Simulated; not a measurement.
**LiSi4: start and end of a relaxation**

A trial structure of LiSi4 was built thus: 4-connected net of one element, guests in its cages (P1, No. 1) (guest Li). Lengths were set from tabulated atomic sizes, so they are only a guess.

start.cif

```cif
data_structure
_symmetry_space_group_name_H-M 'P1'
_symmetry_Int_Tables_number 1
_cell_length_a 3.8169
_cell_length_b 3.9123
_cell_length_c 5.1930
_cell_angle_alpha 72.839
_cell_angle_beta 75.086
_cell_angle_gamma 85.240
_cell_volume 71.60
loop_
_atom_site_label
_atom_site_type_symbol
_atom_site_symmetry_multiplicity
_atom_site_Wyckoff_symbol
_atom_site_fract_x
_atom_site_fract_y
_atom_site_fract_z
_atom_site_occupancy
Li1 Li 1 a 0.00000 0.25000 0.91670 1
Si1 Si 1 a 0.39181 0.72159 0.59149 1
Si2 Si 1 a 0.43176 0.63130 0.05220 1
Si3 Si 1 a 0.18622 0.27808 0.43559 1
Si4 Si 1 a 0.86151 0.69101 0.25129 1
```

These are results of DFT PBE, scalar-relativistic, plane waves, PAW, not measurements. Cutoff 420 eV, Gaussian smearing, Γ-centred meshes. Cell and atoms relax first on a coarse mesh and then on a finer one. In between, the cell is made exact in the group found at 0.06 Å. In metals the finer mesh still leaves noise of several meV/atom or more. The steps can't lower the symmetry of their start. No spin polarisation.

end.cif

```cif
data_structure
_symmetry_space_group_name_H-M 'C2/m'
_symmetry_Int_Tables_number 12
_cell_length_a 8.1493
_cell_length_b 6.1856
_cell_length_c 3.7813
_cell_angle_alpha 90.000
_cell_angle_beta 111.966
_cell_angle_gamma 90.000
_cell_volume 176.77
loop_
_atom_site_label
_atom_site_type_symbol
_atom_site_symmetry_multiplicity
_atom_site_Wyckoff_symbol
_atom_site_fract_x
_atom_site_fract_y
_atom_site_fract_z
_atom_site_occupancy
Li1 Li 2 c 0.00000 0.00000 0.50000 1
Si1 Si 8 j 0.66688 0.80761 0.18192 1
```

The symmetry goes from P1 (No. 1) to C2/m (No. 12). The volume per atom grows by 23.5 %, from 14.3 to 17.7 Å³. The shortest distance goes from 2.09 Å (Si–Si) to 2.37 Å (Si–Si). The energy falls by about 0.71 eV/atom (the start's value is from the coarse mesh). The end is written in a standard setting, so origin, axes and order of atoms can differ from the start's.

```
Volume per atom                           : 17.68 Å³
Density                                   : 2.24 g/cm³
Formation energy                          : +0.03 eV/atom
Gap on the 8×8×10 mesh of the 5-atom cell : 0 eV (a metal)
```

Formation energies are uncorrected and refer to the elements' standard structures at the same level. The formation energy is too near zero to say whether this cell lies below the elements.

The last run used Gaussian smearing of 0.10 eV. For metals, differences of a few meV/atom aren't resolved. The cell is a metal run without spin; a magnetic state may lie lower. A later test with randomly moved atoms came back to the same energy, though modes that don't fit the test's cell weren't probed. In all, the 3 runs took 6.8 min on 1 thread of Arm Neoverse V2, on a shared host.
